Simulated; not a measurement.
# Energy, volume and coordination in Zn2CdSe3

Level of theory: DFT PBE, scalar-relativistic, plane waves, PAW. All cells share a 420 eV cutoff and Γ-centred k meshes spaced at most about 0.3 Å⁻¹ (about 0.25 or finer for metals, 2π included). No spin polarisation.

These are static total energies at zero pressure. Rows are sorted by volume; energies count from the lowest form computed. Coordination counts Se atoms around Cd and Zn (those within 1.25 times the shortest such distance or 1.15 times the sum of covalent radii, 1.27 where that leaves under three). The table shows 6 of 12 forms computed.

| row | form | source | atoms | coordination | V (Å³/atom) | gap on mesh (eV) | ΔE (meV/atom) |
| --- | --- | --- | --- | --- | --- | --- | --- |
| 1 | Cmmm | invented | 6 | Zn 4, Cd 2 | 24.9 | 0 | ? |
| 2 | Cc | invented | 12 | Zn 4, Cd 4 | 25.4 | 0.87 | 1 |
| 3 | Cmc2_1 | invented | 12 | Zn 4, Cd 4 | 25.4 | 0.92 | 0 |
| 4 | I-4m2 | invented | 6 | Zn 4, Cd 4 | 25.5 | 0.82 | 5 |
| 5 | P3m1 | invented | 6 | Zn 4, Cd 4 | 25.5 | 0.70 | 16 |
| 6 | P3m1 | invented | 12 | Zn 4, Cd 4 | 25.6 | 0.67 | 18 |

The cell of row 1:

```
Zn Cd Se
1.0
     3.47117   -5.79365    0.00000
     3.47117    5.79365    0.00000
     0.00000    0.00000    3.71723
Zn Cd Se
2 1 3
Direct
  0.50000 0.00000 0.50000
  0.00000 0.50000 0.50000
  0.00000 0.00000 0.00000
  0.78452 0.21548 0.00000
  0.21548 0.78452 0.00000
  0.50000 0.50000 0.50000
```

Question: Estimate the missing energy, and say where the row ranks.

Answer: 0.60 eV/atom, which puts it above row 6, the highest in the table. Counting Se atoms around Cd and Zn, row 1 has Zn 4, Cd 2 and the lowest form (row 3) has Zn 4, Cd 4.

An observed structure of this formula, if there is one, may be missing.

Kohn–Sham gaps at this level usually fall short of measured ones. The zero gap of Cmmm may come from the functional, which often closes small gaps. Cells relaxed within their symmetry can be saddle points. Some structure types and database cells were kept out of the candidates from the start, so a known form may be missing.
